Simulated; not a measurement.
**A plane-wave run on CdTe**

Input file of the program:

```yaml
crystal:
  lattice:
    - [2.261903, 3.917727, 0.0]
    - [-2.261903, 3.917727, 0.0]
    - [0.0, 0.0, 7.376571]
  atoms:
    - { symbol: Cd, position: [0.33333, 0.33334, 0.0] }
    - { symbol: Cd, position: [0.66666, 0.66667, 0.5] }
    - { symbol: Te, position: [0.33333, 0.33334, 0.37679] }
    - { symbol: Te, position: [0.66666, 0.66667, 0.87679] }
  symmetry: { tolerance: 0.0003 }
kpoints:
  mp_grid: { grid: [7, 7, 4], shift: [0, 0, 0] }
  band_path:
    path:
      - [0.0, 0.0, 0.0]
      - [0.5, 0.0, 0.0]
      - [0.66666667, 0.33333333, 0.0]
      - [0.0, 0.0, 0.0]
      - [0.0, 0.0, 0.5]
      - [0.5, 0.0, 0.5]
      - [0.66666667, 0.33333333, 0.5]
      - [0.0, 0.0, 0.5]
      - [0.5, 0.0, 0.5]
      - [0.5, 0.0, 0.0]
      - [0.66666667, 0.33333333, 0.5]
    npoints: 6
magnetization:
  noncollinear: true
  spin_orbit: true
scf:
  occupations: { method: cold, width: 0.0738 }
  lower_state_search: "off"
  max_iter: 200
hamiltonian:
  pseudopotentials: { kind: paw_fr }
  xc: pbe
basis:
  ecutwfc: 420
  fft_grid_basis: typed
output:
  forces: true
  stress: true
  eigenvalues: true
  bader: true
  populations: true
  elf: true
  write_potential: true
  volumetric_format: npy
  dos:
    e_range: [-12, 8]
    de: 0.05
    projected: { site_lists: { Cd: [Cd], Te: [Te] } }
    method: { smearing: { sigma: 0.1, scheme: gaussian } }
checkpoint:
  read: saved_state
```

The run starts from an earlier solution of this cell. The state carries no moments; the state need not be the lowest.

Excerpt of what it printed:

```
SCF iter   1: F=—  Δρ=1.47e-3  dr2=8.87e-4  dr2_m=0.00e0 (ungated)  |M|=0.00e0 ∫|m|=0.00e0 μB
SCF iter   2: F=—  S|Δr|=    0.00e0  Δρ=1.03e-3  dr2=4.14e-4  dr2_m=0.00e0 (ungated)  |M|=0.00e0 ∫|m|=0.00e0 μB
SCF iter   3: F=—  S|Δr|=    0.00e0  Δρ=1.48e-4  dr2=2.25e-5  dr2_m=0.00e0 (ungated)  |M|=0.00e0 ∫|m|=0.00e0 μB
SCF iter   4: F=—  S|Δr|=    0.00e0  Δρ=4.31e-5  dr2=3.61e-6  dr2_m=0.00e0 (ungated)  |M|=0.00e0 ∫|m|=0.00e0 μB
SCF iter   5: F=—  S|Δr|=    0.00e0  Δρ=8.36e-6  dr2=1.22e-7  dr2_m=0.00e0 (ungated)  |M|=0.00e0 ∫|m|=0.00e0 μB
SCF iter   6: F=-30481.2726 eV  S|Δr|=    0.00e0  Δρ=2.80e-6  dr2=1.17e-8  dr2_m=0.00e0 (ungated)  |M|=0.00e0 ∫|m|=0.00e0 μB
Magnetization: |M| = 0.0000 μB,  M = (+0.0000, +0.0000, +0.0000) μB
Absolute magnetization: 0.0000 μB (∫|m|)
  site 0: m = (+0.0000, +0.0000, +0.0000) μB, |m| = 0.0000 μB  (R = 1.14 Å)
  site 1: m = (+0.0000, +0.0000, +0.0000) μB, |m| = 0.0000 μB  (R = 1.14 Å)
  site 2: m = (+0.0000, +0.0000, +0.0000) μB, |m| = 0.0000 μB  (R = 1.14 Å)
  site 3: m = (+0.0000, +0.0000, +0.0000) μB, |m| = 0.0000 μB  (R = 1.14 Å)
Free energy (F): -30481.2726 eV
Harris-Foulkes:  -30481.2726 eV  (|F-HF|=3.50e-8)
Internal energy: -30481.2726 eV  (E = F + TS)
E sigma→0 (E₀):  -30481.2726 eV
Fermi energy:    8.7258 eV
--- Stress (GPa, compression-positive) ---
        4.6623       0.0000       0.0000
        0.0000       4.6623       0.0000
        0.0000       0.0000       4.6711
  P = ⅓ Tr σ = 4.6652 GPa (46.652 kbar)
--- Bader charges: 4 sites ---
  site symbol  charge [e]  shift [e]  m_x [muB]  m_y [muB]  m_z [muB]
     0     Cd      0.4940     0.0017     0.0000     0.0000     0.0000
     1     Cd      0.4940     0.0017     0.0000     0.0000     0.0000
     2     Te     -0.4940     0.0017     0.0000     0.0000     0.0000
     3     Te     -0.4940     0.0017     0.0000     0.0000     0.0000
```

Origin: a known structure type with other elements, at an estimated volume, so it need not be a known compound.

Time and hardware: the run behind this (4 atoms in its input) took 2.2 min of wall time on 2 threads (processor not recorded). The program was a development build.
